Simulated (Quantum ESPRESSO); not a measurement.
# NaF (Villiaumite): modes at Γ and the response to a field, part 2 of 5

Which modes does NaF (Villiaumite) have at the zone centre?

Quantum ESPRESSO 7.5; DFT PBEsol, scalar-relativistic, plane waves, GBRV ultrasoft pseudopotentials.

So far. Step 2 (A probe with smearing): A gap of 6.1 eV opens on this mesh, so the crystal is taken as an insulator; the start stands at 0.22 GPa. Step 4 (Ground state): The cell stands at 0.022 GPa, close enough for phonons.

## (5) Zone-centre response

At q = 0 one unit cell holds all displacements; symmetry groups them into irreducible representations that are solved one by one. The response to a field gives ε∞ and the Born charges, which polar modes need.

The input, ph.in:

```
phonons
&inputph
   prefix = 'x'
   outdir = './tmp'
   fildyn = 'g.dyn'
   tr2_ph = 1.0d-18
   epsil = .true.
/
0.000000000000 0.000000000000 0.000000000000
```

On the command line:

```
$ OMP_NUM_THREADS=1 mpirun -n 4 ph.x -nk 4 -in ph.in > ph.out
```

The program printed:

```text
[banners, grids, parts of the stress and lines that vanish by symmetry left out]
[banner, memory and clock lines left out]
Program PHONON v.7.5

     ./tmp/x.save/

     IMPORTANT: XC functional enforced from input :
     Exchange-correlation= PBESOL
                           (   1   4  10   8   0   0   0)
     Any further DFT definition will be discarded
     Please, verify this is what you really want

     G-vector sticks info

     Reading collected, re-writing distributed wavefunctions in ./tmp/

     Number and degeneracy of irreps per q-point
       N         xq(1)         xq(2)         xq(3)   N irreps
       1   0.000000000   0.000000000   0.000000000       2
        3   3

     Calculation of q =    0.0000000   0.0000000   0.0000000

     phonons

     bravais-lattice index     =            2
     lattice parameter (alat)  =       8.7798  a.u.
     unit-cell volume          =     169.1964 (a.u.)^3
     number of atoms/cell      =            2
     number of atomic types    =            2
     kinetic-energy cut-off    =      55.0000  Ry
     charge density cut-off    =     440.0000  Ry
     convergence threshold     =      1.0E-18
     beta                      =       0.7000
     number of iterations used =            4
     Exchange-correlation= PBESOL
                           (   1   4  10   8   0   0   0)

     celldm(1)=    8.77978  celldm(2)=    0.00000  celldm(3)=    0.00000
     celldm(4)=    0.00000  celldm(5)=    0.00000  celldm(6)=    0.00000

     crystal axes: (cart. coord. in units of alat)
               a(1) = ( -0.5000  0.0000  0.5000 )
               a(2) = (  0.0000  0.5000  0.5000 )
               a(3) = ( -0.5000  0.5000  0.0000 )

     reciprocal axes: (cart. coord. in units 2 pi/alat)
               b(1) = ( -1.0000 -1.0000  1.0000 )
               b(2) = (  1.0000  1.0000  1.0000 )
               b(3) = ( -1.0000  1.0000 -1.0000 )

     Atoms inside the unit cell:

     Cartesian axes

     site n.  atom      mass           positions (alat units)
        1  Na     22.9898   tau(    1) = (    0.00000    0.00000    0.00000  )
        2  F      18.9984   tau(    2) = (   -0.50000    0.50000    0.50000  )

     Computing dynamical matrix for
                    q = (   0.0000000   0.0000000   0.0000000 )

     49 Sym.Ops. (with q -> -q+G )

     G cutoff =  859.1328  (  26469 G-vectors)     FFT grid: ( 45, 45, 45)
     G cutoff =  429.5664  (   9377 G-vectors)  smooth grid: ( 30, 30, 30)
     number of k points=    29
                       cart. coord. in units 2pi/alat
        k(    1) = (   0.0000000   0.0000000   0.0000000), wk =   0.0039062
        k(    2) = (  -0.1250000   0.1250000  -0.1250000), wk =   0.0312500
        k(    3) = (  -0.2500000   0.2500000  -0.2500000), wk =   0.0312500
        [... further k-points left out ...]

     PseudoPot. # 1 for Na read from file:
     ./pseudo/Na.upf
     Pseudo is Ultrasoft, Zval =  9.0
     Using radial grid of  819 points,  5 beta functions with:
                l(1) =   0
                l(2) =   0
                l(3) =   1
                l(4) =   1
                l(5) =   2
     Q(r) pseudized with  8 coefficients,  rinner =    1.250   1.250   1.250
                                                       1.250   1.250

     PseudoPot. # 2 for F  read from file:
     ./pseudo/F.upf
     Pseudo is Ultrasoft, Zval =  7.0
     Using radial grid of  799 points,  4 beta functions with:
                l(1) =   0
                l(2) =   0
                l(3) =   1
                l(4) =   1
     Q(r) pseudized with  8 coefficients,  rinner =    0.950   0.950   0.950

     Mode symmetry, O_h (m-3m)  point group:

     Electric field:
     Dielectric constant
     Born effective charges as d Force / d E

     Atomic displacements:
     There are    2 irreducible representations

     Representation     1      3 modes -  To be done

     Representation     2      3 modes -  To be done

     Alpha used in Ewald sum =   2.8000

     Electric Fields Calculation

      iter #   1   av.it.:   5.0
      thresh= 1.000E-02 alpha_mix =  0.700 |ddv_scf|^2 =  6.326E-09

      iter #   2   av.it.:   9.9
      thresh= 7.954E-06 alpha_mix =  0.700 |ddv_scf|^2 =  5.634E-10

      iter #   3   av.it.:   9.2
      thresh= 2.374E-06 alpha_mix =  0.700 |ddv_scf|^2 =  6.940E-12

      iter #   4   av.it.:   9.4
      thresh= 2.634E-07 alpha_mix =  0.700 |ddv_scf|^2 =  4.176E-14

      iter #   5   av.it.:  10.5
      thresh= 2.044E-08 alpha_mix =  0.700 |ddv_scf|^2 =  1.568E-16

      iter #   6   av.it.:  10.5
      thresh= 1.252E-09 alpha_mix =  0.700 |ddv_scf|^2 =  6.524E-19

     End of electric fields calculation

          Dielectric constant in cartesian axis

          (       1.891064346       0.000000000      -0.000000000 )
          (       0.000000000       1.891064346       0.000000000 )
          (      -0.000000000       0.000000000       1.891064346 )

          Effective charges (d Force / dE) in cartesian axis without acoustic sum rule applied (asr)

           atom    1  Na    Mean Z*:        1.01512
      Ex  (        1.01512       -0.00000       -0.00000 )
      Ey  (       -0.00000        1.01512        0.00000 )
      Ez  (       -0.00000        0.00000        1.01512 )
           atom    2  F     Mean Z*:       -1.01034
      Ex  (       -1.01034       -0.00000       -0.00000 )
      Ey  (       -0.00000       -1.01034       -0.00000 )
      Ez  (        0.00000       -0.00000       -1.01034 )

          Effective charges Sum: Mean:        0.00479
              0.00479       -0.00000        0.00000
             -0.00000        0.00479       -0.00000
             -0.00000       -0.00000        0.00479

          Effective charges (d Force / dE) in cartesian axis with asr applied:
           atom    1  Na    Mean Z*:        1.01273
      E*x (        1.01273       -0.00000       -0.00000 )
      E*y (        0.00000        1.01273        0.00000 )
      E*z (       -0.00000        0.00000        1.01273 )
           atom    2  F     Mean Z*:       -1.01273
      E*x (       -1.01273        0.00000        0.00000 )
      E*y (        0.00000       -1.01273       -0.00000 )
      E*z (        0.00000       -0.00000       -1.01273 )

     Representation #   1 modes #   1   2   3

     Self-consistent Calculation

      iter #   1   av.it.:   5.9
      thresh= 1.000E-02 alpha_mix =  0.700 |ddv_scf|^2 =  7.629E-07

      iter #   2   av.it.:  10.6
      thresh= 8.734E-05 alpha_mix =  0.700 |ddv_scf|^2 =  1.097E-09

      iter #   3   av.it.:  10.7
      thresh= 3.313E-06 alpha_mix =  0.700 |ddv_scf|^2 =  3.874E-11

      iter #   4   av.it.:   9.9
      thresh= 6.224E-07 alpha_mix =  0.700 |ddv_scf|^2 =  1.917E-13

      iter #   5   av.it.:  10.4
      thresh= 4.378E-08 alpha_mix =  0.700 |ddv_scf|^2 =  1.270E-15

      iter #   6   av.it.:  10.3
      thresh= 3.564E-09 alpha_mix =  0.700 |ddv_scf|^2 =  7.393E-18

      iter #   7   av.it.:   9.9
      thresh= 2.719E-10 alpha_mix =  0.700 |ddv_scf|^2 =  1.146E-19

     End of self-consistent calculation

     Convergence has been achieved

     Representation #   2 modes #   4   5   6

     Self-consistent Calculation

      iter #   1   av.it.:   6.5
      thresh= 1.000E-02 alpha_mix =  0.700 |ddv_scf|^2 =  1.326E-06

      iter #   2   av.it.:  10.8
      thresh= 1.151E-04 alpha_mix =  0.700 |ddv_scf|^2 =  2.446E-08

      iter #   3   av.it.:  11.0
      thresh= 1.564E-05 alpha_mix =  0.700 |ddv_scf|^2 =  1.070E-10

      iter #   4   av.it.:  10.8
      thresh= 1.034E-06 alpha_mix =  0.700 |ddv_scf|^2 =  4.019E-12

      iter #   5   av.it.:  10.2
      thresh= 2.005E-07 alpha_mix =  0.700 |ddv_scf|^2 =  2.329E-14

      iter #   6   av.it.:  11.4
      thresh= 1.526E-08 alpha_mix =  0.700 |ddv_scf|^2 =  5.557E-17

      iter #   7   av.it.:  11.0
      thresh= 7.454E-10 alpha_mix =  0.700 |ddv_scf|^2 =  3.756E-18

      iter #   8   av.it.:  11.1
      thresh= 1.938E-10 alpha_mix =  0.700 |ddv_scf|^2 =  3.052E-20

     End of self-consistent calculation

     Convergence has been achieved

     Number of q in the star =    1
     List of q in the star:
          1   0.000000000   0.000000000   0.000000000

          Dielectric constant in cartesian axis

          (       1.891064346       0.000000000      -0.000000000 )
          (       0.000000000       1.891064346       0.000000000 )
          (      -0.000000000       0.000000000       1.891064346 )

          Effective charges (d Force / dE) in cartesian axis without acoustic sum rule applied (asr)

           atom    1  Na    Mean Z*:        1.01512
      Ex  (        1.01512       -0.00000       -0.00000 )
      Ey  (       -0.00000        1.01512        0.00000 )
      Ez  (       -0.00000        0.00000        1.01512 )
           atom    2  F     Mean Z*:       -1.01034
      Ex  (       -1.01034       -0.00000       -0.00000 )
      Ey  (       -0.00000       -1.01034       -0.00000 )
      Ez  (        0.00000       -0.00000       -1.01034 )

          Effective charges Sum: Mean:        0.00479
              0.00479       -0.00000        0.00000
             -0.00000        0.00479       -0.00000
             -0.00000       -0.00000        0.00479

          Effective charges (d Force / dE) in cartesian axis with asr applied:
           atom    1  Na    Mean Z*:        1.01273
      E*x (        1.01273       -0.00000       -0.00000 )
      E*y (        0.00000        1.01273        0.00000 )
      E*z (       -0.00000        0.00000        1.01273 )
           atom    2  F     Mean Z*:       -1.01273
      E*x (       -1.01273        0.00000        0.00000 )
      E*y (        0.00000       -1.01273       -0.00000 )
      E*z (        0.00000       -0.00000       -1.01273 )

     Diagonalizing the dynamical matrix

     q = (    0.000000000   0.000000000   0.000000000 )

 **************************************************************************
     freq (    1) =      -0.309176 [THz] =     -10.312998 [cm-1]
     freq (    2) =      -0.309176 [THz] =     -10.312998 [cm-1]
     freq (    3) =      -0.309176 [THz] =     -10.312998 [cm-1]
     freq (    4) =       7.250729 [THz] =     241.858273 [cm-1]
     freq (    5) =       7.250729 [THz] =     241.858273 [cm-1]
     freq (    6) =       7.250729 [THz] =     241.858273 [cm-1]
 **************************************************************************

     Mode symmetry, O_h (m-3m)  point group:

     freq (   1-   3) =        -10.3  [cm-1]   --> T_1u G_15  G_4- I
     freq (   4-   6) =        241.9  [cm-1]   --> T_1u G_15  G_4- I
```

Run time: 34 s. Hardware: 4 MPI ranks of Arm Neoverse V2, shared host; 2.3 min of CPU time.

This step gave:

- miss of the charge sum rule: 0.004780 e
- largest acoustic frequency at the zone centre before the sum rule: -10.31 cm⁻¹
- highest optical zone-centre mode (no LO-TO term): 241.9 cm⁻¹
- lowest optical zone-centre mode: 241.9 cm⁻¹
- mean high-frequency dielectric constant: 1.891
- largest Born charge in size (third of the trace): 1.015 e

Born charge (rows field, columns displacement), before the sum rule (e), principal values of the symmetric part by kind of site:

| atom | atoms with these values | low | middle | high | mean |
| --- | --- | --- | --- | --- | --- |
| Na1 | 1 | 1.02 | 1.02 | 1.02 | 1.02 |
| F2 | 1 | -1.01 | -1.01 | -1.01 | -1.01 |

In full for F2:

```
-1.01  0.00  0.00
 0.00 -1.01  0.00
 0.00  0.00 -1.01
```

High-frequency dielectric tensor:

```
1.89 0.00 0.00
0.00 1.89 0.00
0.00 0.00 1.89
```

The acoustic modes at Γ come out as far as 10.3 cm⁻¹ from zero, where they should vanish, a sizeable error of basis and grid or of the response kernel of this functional; the Born charges miss their sum rule by 0.0048 e, which is good.

## (6) Zone-centre analysis

A rigid shift of the crystal must cost nothing, but grids and finite bases break this; the acoustic sum rule is imposed before the matrix is diagonalised again. With Born charges the intensities follow, and the static dielectric tensor.

The input, dynmat.in:

```
&input
   fildyn = 'g.dyn'
   asr = 'simple'
   fileig = 'dynmat.eig'
   lperm = .true.
/
```

On the command line:

```
$ dynmat.x -in dynmat.in > dynmat.out
```

The program printed:

```text
[banner, memory and clock lines left out]
Program DYNMAT v.7.5

     Reading Dynamical Matrix from file g.dyn
     ...Force constants read
     ...epsilon and Z* read
     A direction for q was not specified:TO-LO splitting will be absent

     Polarizability (A^3 units)
     multiply by 0.770997 for Clausius-Mossotti correction
         1.777844    0.000000   -0.000000
         0.000000    1.777844    0.000000
        -0.000000    0.000000    1.777844

     IR activities are in (D/A)^2/amu units

# mode   [cm-1]    [THz]      IR
    1     -0.00   -0.0000    0.0000
    2     -0.00   -0.0000    0.0000
    3     -0.00   -0.0000    0.0000
    4    242.04    7.2561    2.2747
    5    242.04    7.2561    2.2747
    6    242.04    7.2561    2.2747

Electronic dielectric permittivity tensor (relative, adimensional)
         1.891064    0.000000   -0.000000
         0.000000    1.891064    0.000000
        -0.000000    0.000000    1.891064

 ... with zone-center polar mode contributions
         5.194145    0.000000    0.000000
         0.000000    5.194145    0.000000
         0.000000    0.000000    5.194145
```

Run time: 0.52 s. Hardware: 1 thread.

Read from the output:

```yaml
highest_optical_zone_centre_mode_no_lo_to_term: 242.0 cm⁻¹
lowest_optical_zone_centre_mode: 242.0 cm⁻¹
mean_static_dielectric_constant: 5.194
```

Unit eigenvectors of the mass-weighted matrix after the sum rule; no LO-TO term. The modes at Γ (shares of kinetic energy by element, %):

| mode | frequency (cm⁻¹) | symmetry | Na % | F % |
| --- | --- | --- | --- | --- |
| 1 | 0.0 | acoustic | 55 | 45 |
| 2 | 0.0 | acoustic | 55 | 45 |
| 3 | 0.0 | acoustic | 55 | 45 |
| 4 | 242.0 | T1u | 45 | 55 |
| 5 | 242.0 | T1u | 45 | 55 |
| 6 | 242.0 | T1u | 45 | 55 |

Displacements in mode 4 (242.0 cm⁻¹), the largest set to 1:
```
Na1  0.00 -0.83  0.00
F2   0.00  1.00  0.00
```

Degenerate modes summed, no LO-TO term. Lines of the infrared spectrum (strongest = 100):

| position (cm⁻¹) | lines merged | label | IR intensity, relative |
| --- | --- | --- | --- |
| 242 | 3 | T1u | 100 |

Static dielectric tensor (ions relaxed, fixed cell):

```
5.19 0.00 0.00
0.00 5.19 0.00
0.00 0.00 5.19
```

The rule moves no optical mode by more than 0.2 cm⁻¹.

(Continued in part 3 of 5.)

[Host names and launcher messages were left out of these logs when they were recorded.]

[Logs are printed without paths, hosts, clocks, repeated set-up lines and the standing remarks that a program may print on its own settings, such as how far it seeks lower states.]

[Hosts, paths, dates, database ids (printed as entryN), source tags and the programs' standing remarks are cut or masked in the printed files.]
